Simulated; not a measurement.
## Computed properties of In3SbN2 (ordering on zincblende)

All numbers come from a PAW code. Simulation only: non-magnetic, and no claim that this is the phase found in nature.

In3SbN2 as one 6-atom ordering (P3m1) on the zincblende lattice (no longer in that coordination), relaxed with r2SCAN. N is surrounded by 4 In at 2.14–2.18 Å; N is surrounded by 4 In at 2.15 Å; Sb is surrounded by 1 In at 2.87 Å; In is surrounded by 4 N at 2.14–2.15 Å; In is surrounded by 3 N at 2.15 Å and 1 Sb at 2.87 Å; In is surrounded by 1 N at 2.18 Å.

Space group P3m1 (No. 156). a = 3.448 Å, b = 3.448 Å, c = 12.421 Å, α = 90.00°, β = 90.00°, γ = 120.00°
```tsv
atom	site	symmetry	x	y	z
N	1a	3m.	0.0000	0.0000	0.0491
N	1b	3m.	0.3333	0.6667	0.2845
Sb	1c	3m.	0.6667	0.3333	0.5814
In	1b	3m.	0.3333	0.6667	0.1115
In	1c	3m.	0.6667	0.3333	0.3502
In	1a	3m.	0.0000	0.0000	0.8733
```

Relaxed lattice by functional, symmetry kept:
```csv
functional,k mesh,a (Å),c (Å),volume (Å³/atom)
PBE,12×12×4,3.491,12.249,21.55
r2SCAN,12×12×2,3.448,12.421,21.31
```

Gaps on the r2SCAN cell, each the least over its mesh and the special points:

| level | k mesh | gap (eV) | kind | edges | least direct gap (eV) | rough cost |
| --- | --- | --- | --- | --- | --- | --- |
| PBE | 12×12×2 | none (overlap 2.34) | – | – | – | 40 core-seconds |
| PBE+SOC | 12×12×2 | none (overlap 2.32) | – | – | – | 2.4 core-minutes |
| r2SCAN | 12×12×2 | none (overlap 2.58) | – | – | – | 50 core-seconds |

All runs use a smearing of 0.02 eV.
Wave cutoffs: 420 eV, 500 eV (r2SCAN).
Points off the special ones are mesh points or PBE's searched band edges, reused at the other levels.
Costs come from shared machines and give only the order; PBE's includes the band path. The runs had 4 threads of Arm Neoverse V2, on a shared host.

r2SCAN gives no gap: the lowest nominally empty band dips 2.58 eV below the top of the last filled one (its bottom at L, the top at Γ–M (0.30 of the way from Γ)), so the cell is a metal or semimetal at this level. PBE+SOC gives no gap: the lowest nominally empty band dips 2.32 eV below the top of the last filled one (its bottom at L, the top at Γ–M (0.30 of the way from Γ)), so the cell is a metal or semimetal at this level.

No level opens a gap, but no hybrid is among them, and semilocal functionals can close a real gap.

Only the levels marked +SOC include spin-orbit coupling.
